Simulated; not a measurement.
Input

```yaml
crystal:
  lattice:
    - [-1.7396673498, 1.7396673498, 1.7396673498]
    - [1.7396673498, -1.7396673498, 1.7396673498]
    - [1.7396673498, 1.7396673498, -1.7396673498]
  atoms:
    - { symbol: Li, position: [0.0, 0.0, 0.0] }
hamiltonian:
  xc: rpbe
  pseudopotentials:
    kind: paw_fr
    paw:
      Li: "pseudopotentials/Li.paw"
basis:
  ecutwfc: 420
  fft_grid_basis: typed
kpoints:
  mp_grid: { grid: [13, 13, 13], shift: [0, 0, 0] }
magnetization:
  noncollinear: true
  spin_orbit: true
scf:
  occupations: { method: fermi_dirac, width: 0.1 }
```

Output

```
Engine: dft, x86_64-unknown-linux-gnu
Pseudopotentials: kind: paw_fr
Pseudopotential: Li, paw_fr, valence charge 3, recommended cutoff 420 eV (normal) 
Functional definition: RPBE
  parameter kappa = 0.804
  parameter beta = 0.06672455060314922
  exchange = rpbe_x(kappa = kappa, mu = beta*pi^2/3)
  correlation = pbe_c(beta = beta)
non-collinear run that drives no moment, with spin-orbit: no starting moment large enough to seed its density (crystal.atoms[].spin), no starting occupations that ask for one, no magnetisation constraint and no magnetic field, so the semilocal B_xc is pinned to zero
Crystal: 1 atoms, lattice volume = 21.060 Å³
Basis set: ecut = 420 eV, 381 PW (Γ)
Bands: 12, of which v1, the nominal top of the filled ones, is band 3 counted from 1 (2 counted from 0)
Symmetry: 48 space group operations + 48 with time reversal
Magnetic group: BNS 229.141 (UNI 1643), of the structure as read, at distance tolerance 2.8e-5 Å
k-points: 84 of 2197
Projection manifold: j_resolved (fully-relativistic pseudo-atomic orbitals)
Non-local potential: Li, projectors of the file, l = 0: 3, l = 1: 4, l = 2: 2
PAW form: soft (Blöchl's): semilocal exchange-correlation on the pseudo side does not see the compensation charge
PAW one-centre angular grid: Li, 110 points (default); XC on 64 Gauss nodes
Initial density: superposition of atomic densities (chi_scale 0.1, normalization cell)
Initial wavefunctions: pseudopotential atomic-orbital guess
Functional: x = rpbe, c = pbe(β = 0.06672455060314922)
SCF iter   1: F=—  HF=-205.457730 eV  |F-HF|=—  |Δ(HF+E_count)|=         —  Δρ=3.31e-3  dr2=3.15e-3  dr2_m=0.00e0 (ungated)  ethr=3.10e-3  |M|=0.00e0 ∫|m|=0.00e0 μB  |m|>n=0.0e0 m-floor=0.0e0 τ_xc=0.0e0  β_m=0.30  ⟨swp⟩=4.1  Hψ=2687  notcnv=0  defer=6
SCF iter   2: F=—  HF=-205.451209 eV  |F-HF|=—  |Δ(HF+E_count)|=   6.52e-3  Δρ=2.33e-3  dr2=1.58e-3  dr2_m=0.00e0 (ungated)  ethr=1.05e-4  |M|=0.00e0 ∫|m|=0.00e0 μB  |m|>n=0.0e0 m-floor=0.0e0 τ_xc=0.0e0  β_m=0.65  ⟨swp⟩=1.1  Hψ=846  notcnv=0  defer=56
SCF iter   3: F=—  HF=-205.447075 eV  |F-HF|=—  |Δ(HF+E_count)|=   4.13e-3  Δρ=1.26e-4  dr2=1.05e-6  dr2_m=0.00e0 (ungated)  ethr=5.28e-5  |M|=0.00e0 ∫|m|=0.00e0 μB  |m|>n=0.0e0 m-floor=0.0e0 τ_xc=0.0e0  β_m=0.73  ⟨swp⟩=2.0  Hψ=589  notcnv=0  defer=56
SCF iter   4: F=—  HF=-205.447071 eV  |F-HF|=—  |Δ(HF+E_count)|=   4.16e-6  Δρ=1.93e-5  dr2=2.63e-8  dr2_m=0.00e0 (ungated)  ethr=3.33e-9  |M|=0.00e0 ∫|m|=0.00e0 μB  |m|>n=0.0e0 m-floor=0.0e0 τ_xc=0.0e0  β_m=0.79  ⟨swp⟩=2.0  Hψ=802  notcnv=0
SCF iter   5: F=-205.447071 eV  HF=-205.447071 eV  |F-HF|=1.09e-9  |Δ(HF+E_count)|=   1.76e-7  Δρ=1.77e-6  dr2=2.47e-10  dr2_m=0.00e0 (ungated)  ethr=8.78e-10  |M|=0.00e0 ∫|m|=0.00e0 μB  |m|>n=0.0e0 m-floor=0.0e0 τ_xc=0.0e0  ⟨swp⟩=1.0  Hψ=1202  notcnv=0
SCF 1 converged in 5 iterations: F = -205.447071 eV  dr2 = 2.47e-10
SCF converged after 5 iterations
Magnetization: |M| = 0.0000 μB,  M = (+0.0000, +0.0000, +0.0000) μB
Absolute magnetization: 0.0000 μB (∫|m|)
  site 0: m = (+0.0000, +0.0000, +0.0000) μB, |m| = 0.0000 μB  (R = 1.24 Å)
Free energy (F): -205.447071 eV
Harris-Foulkes:  -205.447071 eV  (|F-HF|=1.09e-9)
Internal energy: -205.431684 eV  (E = F + TS)
E sigma→0 (E₀):  -205.439377 eV
Entropy (-TS):   -0.015387 eV (-15.387 meV/atom)
Fermi energy:    1.001962 eV
--- Per-component energies (eV) ---
  E_band       = -91.948790
  E_kinetic    = 21.087163
  E_local      = -133.399996  (includes V_loc(G=0)·N_el)
  E_nonlocal   = -33.294708
  E_hartree    = 39.664088
  E_xc         = -10.115184
  E_vxc        = -12.918253  (∫ρ·V_xc dr)
  E_paw        = -21.596736  (= ΣΔE_a)
  E_vpaw       = -12.751071  (= ΣTr[D̂ρ^β])
  E_aug_tail   = 0.000015  (compensation charges beyond the density's cutoff)
  E_ewald      = -67.776326
  E_smearing   = -0.015387  (= −TS)
  E_closure    = -0.000000  (closes the sum)
  Σ components = -205.447071   (vs F -205.447071, Δ=0.00e0)
```

Time and hardware: a run of the calculation behind this took 0.54 s on 4 threads (processor not recorded). The program was a development build.
